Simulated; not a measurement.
## zincblende-structured GdBi

Level of theory: DFT, PBE+U (U_eff = 6 eV on Gd 4f), scalar-relativistic, collinear spin; plane waves to 420 eV with PAW datasets, Γ-centred 6×6×3 mesh, 0.05 eV Gaussian smearing. The datasets are the program's generated set soft_2.

```xyz
4
Lattice="0.0000 3.5766 3.5766 7.1533 3.5766 3.5766 7.1533 7.1533 0.0000" Properties=species:S:1:pos:R:3 pbc="T T T"
Gd    0.0000    0.0000    0.0000
Bi    1.7883    1.7883    1.7883
Gd    3.5766    3.5766    0.0000
Bi    5.3650    5.3650    1.7883
```

This is a trial structure: such lanthanide and actinide compounds mostly take the rock-salt structure.

Magnetic state: antiferromagnetic, site spin moments Gd 7.13, -7.13 μB.

Cell and atoms are those of this level's equilibrium.

The cell has space group F-43m (read at 0.01 Å). In it the stress is 0.03, -0.01, -0.01, 0.00, 0.00, 0.00 GPa and the largest force component 0.000 eV/Å. Each change below starts from this cell, without further relaxation. Stress is in GPa, positive in compression, in the order xx, yy, zz, yz, xz, xy; energies are counted from the cell above.

Task: What happens when atom 4 (Bi) is moved by 0.02 Å along x?

Result: The energy changes by 1.0 meV per cell, and the force on it along the shift is -0.102 eV/Å (−F/u = 5.09 eV/Å²). Stress: 0.03, -0.01, -0.01, -0.13, 0.00, 0.00.
| atom | Fx (eV/Å) | Fy | Fz |
| --- | --- | --- | --- |
| Gd1 | 0.045 | 0.000 | 0.000 |
| Bi2 | 0.012 | 0.000 | 0.000 |
| Gd3 | 0.044 | 0.000 | 0.000 |
| Bi4 | -0.102 | 0.000 | 0.000 |
In a harmonic crystal the energy would rise by −½F·u = ½ × 5.09 × 0.02² eV = 1.0 meV, which matches.

Task: What stress follows from an engineering strain of -1 % in yy, atoms carried along?

Result: 0.36, 0.33, 0.31, 0.00, 0.00, 0.00 GPa; the energy changes by 1.8 meV per cell. The gap on the mesh goes from 1.19 eV to 1.18 eV.
The change of the stress over the strain gives a clamped-atom stiffness of about 34 GPa for this component, a secant value that lies under the elastic constant in tension and over it in compression, by several per cent for each per cent of strain.
In a harmonic crystal the energy would rise by V(½Cε² − σ₀ε), with σ₀ the stress of the unstrained cell, = 1.8 meV, which matches.

Task: All atoms and the cell are disturbed at random:
```
CELL_PARAMETERS angstrom
0.01663 3.53446 3.61807
7.17833 3.54910 3.63669
7.17633 7.09630 0.00588
ATOMIC_POSITIONS crystal
Gd 0.99803 0.99767 0.00183
Bi 0.25582 0.24249 0.00122
Gd 0.99823 0.00487 0.49701
Bi 0.24793 0.25497 0.49993
```
Give the energy change, the stress and the forces.

Result: 15.1 meV per cell; stress -0.10, -0.09, -0.17, 0.21, -0.28, -0.18 GPa. The gap on the mesh goes from 1.19 eV to 1.15 eV.
```
atom  Fx (eV/Å)      Fy      Fz
 Gd1     -0.018   0.044   0.109
 Bi2      0.294  -0.125  -0.018
 Gd3     -0.122   0.128   0.005
 Bi4     -0.154  -0.047  -0.096
```

Scalar-relativistic only: spin–orbit splittings of the heavy atoms' levels are missing. The run wasn't fully tested for a lower electronic state. Site moments are of spin, integrated over atomic spheres.

Timing: 4 timed runs behind this (inputs of 4 atoms) needed 23 s to 4.4 min of wall time each, on 2 threads of Intel Xeon Platinum 8488C (Sapphire Rapids). Launch command: `dft run input.yaml --threads 2 --pin off --max-ram 2662MiB --backend cpu --events-out ev --progress --plain --runs-dir out`. The hosts were shared with other jobs. The program was a development build.
